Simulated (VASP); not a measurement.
Input of a VASP 6.6.1 run:

File INCAR:

```
SYSTEM = HgSe
PREC = Accurate
ENCUT = 520
EDIFF = 1E-6
ISMEAR = 0
SIGMA = 0.05
LREAL = .False.
LASPH = .True.
NELM = 80
ALGO = Normal
ISIF = 2
LWAVE = .False.
LCHARG = .False.
GGA = PS
NBANDS = 16
```

Contents of KPOINTS:

```
Automatic mesh
0
Gamma
  6 6 6
  0 0 0
```

Contents of POSCAR:

```
HgSe
1.0
    3.5121400527      0.0000000000      0.0000000000
    0.0000000000      3.5121400527      0.0000000000
    0.0000000000      0.0000000000      3.5121400527
Hg Se
1 1
Direct
    0.0000000000      0.0000000000      0.0000000000
    0.5000000000      0.5000000000      0.5000000000
```

Potentials or basis: VASP PAW PBE potentials, release 64 (Hg, Se).

Run with:

```console
$ cat potpaw_PBE.64/Hg/POTCAR potpaw_PBE.64/Se/POTCAR > POTCAR
$ mpirun -np 1 vasp_std > vasp.out
```

Q: What does it give for the pressure?

A: 0.6 GPa.

Q: What does it give for the band gap on the k mesh?

A: None (metal or under the smearing width).

Caveat: the PAW data sets were made with another functional, which shifts forces and pressure a little. Spin-orbit coupling is left out, which matters for the levels of Hg.

The PBEsol single point behind this (2 atoms in its input) took 11 s (wall time) on one MPI rank of Intel Xeon Platinum 8488C (Sapphire Rapids). The host was shared with other jobs.
